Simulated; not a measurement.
Theory: DFT PBE, scalar-relativistic, plane waves, PAW. Settings: cutoff 420 eV, Γ-centred meshes spaced at most about 0.3 Å⁻¹, and about 0.25 Å⁻¹ or finer for metals (2π included), Gaussian smearing. No spin polarisation.

All energies are static (0 K, no zero-point motion).

Two relaxed structures of Zn3F:

1.

Space group Cmmm (No. 65). a = 2.670 Å, b = 5.025 Å, c = 8.613 Å, α = 90.00°, β = 90.00°, γ = 90.00°
```
atom  site  symmetry       x       y       z
  Zn    4l       mm2  0.5000  0.0000  0.7885
  Zn    2d       mmm  0.0000  0.0000  0.5000
   F    2a       mmm  0.0000  0.0000  0.0000
```

2.

Space group P6_3/mmc (No. 194). a = 7.396 Å, b = 7.396 Å, c = 2.688 Å, α = 90.00°, β = 90.00°, γ = 120.00°
| atom | site | symmetry | x | y | z |
| --- | --- | --- | --- | --- | --- |
| Zn | 6h | mm2 | 0.3501 | 0.1751 | 0.2500 |
| F | 2c | -6m2 | 0.3333 | 0.6667 | 0.2500 |

**Question.** Which is lower in energy, and by how much?

**Answer.** They are level within the accuracy (under 1 meV/atom apart). Cell 1 has space group Cmmm (No. 65), 14.4 Å³/atom and no gap on its mesh; cell 2 has space group P6_3/mmc (No. 194), 15.9 Å³/atom and no gap. Counting Zn atoms around F (those within 1.25 times the shortest such distance or 1.15 times the sum of covalent radii; the shortest distance is added where it is long for a bond), cell 1 has F 4 from 2.3 Å and cell 2 has F 6 from 2.4 Å. In cell 1, Zn on a site of symmetry mm2 is surrounded by 2 F at 2.26 Å and 8 Zn at 2.67–2.85 Å; around Zn on a site of symmetry mmm lie 10 Zn at 2.67–2.85 Å; around F lie 4 Zn at 2.26 Å. In cell 2, around Zn lie 2 F at 2.43 Å and 6 Zn at 2.61–2.69 Å; F has 6 Zn at 2.43 Å and 2 F at 2.69 Å. Both come from invented guesses.

The k mesh leaves some 4 meV/atom of noise in the energy of each metallic cell. In Cmmm an odd number of electrons in the primitive cell allows no gap without spin; a larger cell or a magnetic state could open one. Cells relaxed within their symmetry can be saddle points.
